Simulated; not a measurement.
# GdBr3 (ReO3 type): other levels of theory at one geometry

One table from this session's results is given with a row withheld; the runs are named, their logs left out.

Computed with an electronic-structure code (DFT at several levels, plane waves, PAW, unless a step's input says otherwise).

**Starting point**

It takes space group Pm-3m (No. 221, cubic). Conventional cell: a = 5.662 Å, b = 5.662 Å, c = 5.662 Å, α = 90.00°, β = 90.00°, γ = 90.00°. Gd (site symmetry m-3m) has 6 Br at 2.83 Å in its first shell of neighbours. Br (site symmetry 4/mmm) is surrounded by 2 Gd at 2.83 Å.

Coordinates:

```cif
data_structure
_symmetry_space_group_name_H-M 'P 1'
_symmetry_Int_Tables_number 1
_cell_length_a 5.6616
_cell_length_b 5.6616
_cell_length_c 5.6616
_cell_angle_alpha 90.000
_cell_angle_beta 90.000
_cell_angle_gamma 90.000
_cell_volume 181.47
loop_
_atom_site_label
_atom_site_type_symbol
_atom_site_fract_x
_atom_site_fract_y
_atom_site_fract_z
_atom_site_occupancy
Gd1 Gd 0.00000 0.00000 0.00000 1
Br1 Br 0.50000 0.00000 0.00000 1
Br2 Br 0.00000 0.00000 0.50000 1
Br3 Br 0.00000 0.50000 0.00000 1
```

This cell comes from an earlier session at PBE+U (U_eff = 6 eV on Gd 4f): 45.369 Å³/atom at 0.01 GPa, on a 4×4×4 mesh, mesh gap 2.92 eV, spin moments in the atoms' spheres Gd 6.99 μB.

Levels to run: PBE+U with U = 3 eV on Gd 4f; PBE+U with U = 5 eV on Gd 4f; PBE+U+SOC with U = 6 eV on Gd 4f, moments along [001]; HSE06; PBE+U+SOC with U = 6 eV on Gd 4f, moments along [111]. Hardware: 2 threads of Arm Neoverse V2, shared host.

Set-up of the first run:

File input.yaml:

```yaml
crystal:
  lattice:
    - [5.6615911111, 0.0, 0.0]
    - [0.0, 5.6615911111, 0.0]
    - [0.0, 0.0, 5.6615911111]
  atoms:
    - { symbol: Gd, position: [0.0, 0.0, 0.0], spin: 7.68 }
    - { symbol: Br, position: [0.5, 0.0, 0.0] }
    - { symbol: Br, position: [0.0, 0.0, 0.5] }
    - { symbol: Br, position: [0.0, 0.5, 0.0] }
basis:
  ecutwfc: 420
  ecutrho_ratio: 4
kpoints:
  mp_grid: { grid: [4, 4, 4] }
hamiltonian:
  xc: pbe
  hubbard: { sites: [{ species: Gd, l: f, u_eff: 3.0 }] }
scf:
  occupations: { method: gaussian, width: 0.05 }
  lower_state_search: "off"
output:
  forces: true
  stress: true
  eigenvalues: true
  populations: true
  hubbard: { sites: [{ species: Gd, l: f }] }
  dos: { projected: true, de: 0.02 }
magnetization:
  spin_polarized: true
checkpoint:
  read: start.run
  write: ck
  compress: false
  write_wavefunctions: false
  write_every: 100000
```

start.run holds the state of a PBE+U run on this cell.

Command:

```
dft run input.yaml --threads 2 --pin off --max-ram 2662MiB --backend cpu --events-out ev --progress --plain --runs-dir out
```

Among the steps run: PBE+U with U = 3 eV on Gd 4f; PBE+U with U = 5 eV on Gd 4f; Seeding on a coarse mesh: PBE+U+SOC with U = 6 eV on Gd 4f, moments along [001]; PBE+U+SOC with U = 6 eV on Gd 4f, moments along [001]; HSE06; Seeding on a coarse mesh: PBE+U+SOC with U = 6 eV on Gd 4f, moments along [111]; PBE+U+SOC with U = 6 eV on Gd 4f, moments along [111].

One of the session's tables, all rows but one given; the rest of the session is left out.

| level | gap on the mesh (eV) | pressure (GPa) | largest spin moment (μB) |
| --- | --- | --- | --- |
| PBE+U with U = 6 eV on Gd 4f | 2.92 | 0.0 | 6.99 |
| PBE+U with U = 3 eV on Gd 4f | 2.67 | -0.1 | 6.96 |
| PBE+U with U = 5 eV on Gd 4f | ? | ? | ? |
| PBE+U+SOC with U = 6 eV on Gd 4f, moments along [001] | 2.77 | 0.0 | 6.94 |
| PBE+U+SOC with U = 6 eV on Gd 4f, moments along [111] | 2.77 | 0.0 | 6.94 |
| HSE06 | 4.10 | -0.4 | 6.99 |

Q: Estimate the row for PBE+U with U = 5 eV on Gd 4f from the others.

**Answer.** gap on the mesh (eV): 2.93; pressure (GPa): 0.0; largest spin moment (μB): 6.98. In the column «gap on the mesh (eV)» it lies between PBE+U with U = 6 eV on Gd 4f (2.92) and HSE06 (4.10).

Caveats from the session: Runs that start from the base's state can stay on it, so another U may have a lower state that wasn't reached. Warnings in the runs' records: stress scf threshold loose, xc potential rough in thin density, stability check not made, stress exchange threshold loose.

Run times: 8 timed runs behind this (inputs of 4 atoms) took 4 s to 1.8 min of wall time each (median 36 s), on 2 threads of Arm Neoverse V2. Of these: PBE+U single point (2 runs), 4 to 5 s each; PBE+U single point with spin-orbit coupling (4 runs), 25 to 40 s each; HSE06 single point, 1.8 min. The times give a sense of scale, and aren't a controlled comparison. The machines were shared, and the program was a development build.
